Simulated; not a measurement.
Theory: DFT PBE, scalar-relativistic, plane waves, PAW. Settings: cutoff 420 eV, Γ-centred meshes spaced at most about 0.3 Å⁻¹, and about 0.25 Å⁻¹ or finer for metals (2π included), Gaussian smearing. No spin polarisation in the final relaxations.

All energies are static (0 K, no zero-point motion).

Two relaxed structures of Ga2P3:

A.

```
CELL_PARAMETERS angstrom
4.75382 0.00000 0.00000
0.00000 4.75382 0.00000
0.00000 0.00000 4.75382
ATOMIC_POSITIONS crystal
Ga 0.00000 0.00000 0.00000
Ga 0.50000 0.50000 0.50000
P 0.00000 0.50000 0.50000
P 0.50000 0.00000 0.50000
P 0.50000 0.50000 0.00000
```

B.

```
CELL_PARAMETERS angstrom
3.37335 0.00000 0.00000
0.00000 3.37335 0.00000
0.00000 0.00000 7.85759
ATOMIC_POSITIONS crystal
Ga 0.50000 0.00000 0.37761
Ga 0.00000 0.50000 0.62239
P 0.00000 0.00000 0.00000
P 0.50000 0.00000 0.80407
P 0.00000 0.50000 0.19593
```

Problem. Which is lower in energy, and by how much?

Solution. B is lower, by 0.69 eV/atom. A has space group Pm-3m (No. 221), 21.5 Å³/atom and no gap on its mesh; B has space group P-4m2 (No. 115), 17.9 Å³/atom and no gap. Counting P atoms around Ga (those within 1.25 times the shortest such distance or 1.15 times the sum of covalent radii, 1.27 where that leaves under three; a plus sign parts nearer from farther groups; the shortest distance is added where it exceeds 1.18 times the sum of covalent radii; a slash parts the counts of unlike sites), A has Ga 6/12 from 3.4 Å and B has Ga 4+3 from 2.8 Å. B holds P–P nets (shortest 2.28 Å); in A the shortest P–P distance is 3.36 Å. The denser one is the lower, and pressure would at first widen the difference. Even the lower one lies +0.16 eV/atom against the reference forms of the elements (uncorrected), so neither is stable at this level. Both come from invented guesses. A third cell relaxed alike, in P-3m1, lies 63 meV/atom below the lower of the two.

In Pm-3m, P-4m2 an odd number of electrons in the primitive cell allows no gap without spin; a larger cell or a magnetic state could open one. A magnetic state wasn't ruled out in cells without spin, among them Pm-3m, P-4m2. Cells relaxed within their symmetry can be saddle points.

The preference for B probably comes from P–P bonding. With trivalent gallium, Ga2P3 has too few electrons to give every phosphorus a closed-shell phosphide configuration, so catenation is the natural remedy. A offers none: its phosphorus atoms are 3.36 Å apart, leaving holes in the P 3p states, and its twelve-coordinate gallium sits in a cage too wide for real bonding. B links phosphorus at 2.28 Å, close to a single bond, but pays for it at gallium, whose nearest P contacts of about 2.8 Å are well beyond a normal Ga–P bond. This suggests that gallium keeps part of its 4s density and is closer to monovalent than trivalent. B therefore relieves the worst fault of A without satisfying both elements, in keeping with its energy above the elements and with the lower P-3m1 cell. The ranking says little about whether Ga2P3 could form: the relevant competitor is zinc blende GaP plus phosphorus, which lies below the elements and so sets a stricter test than the one applied here.

Cost: 3 of the runs behind this (PBE cell relaxation; inputs of 5 atoms) took 54 s to 7.1 min of wall time each, on one thread of AMD EPYC (Zen 3). Launch command: `dft run input.yaml --threads 1 --pin off --max-ram 2560MiB --backend cpu --events-out ev --progress --plain --runs-dir out`. The hosts were shared, so the times are rough. The program was a development build.
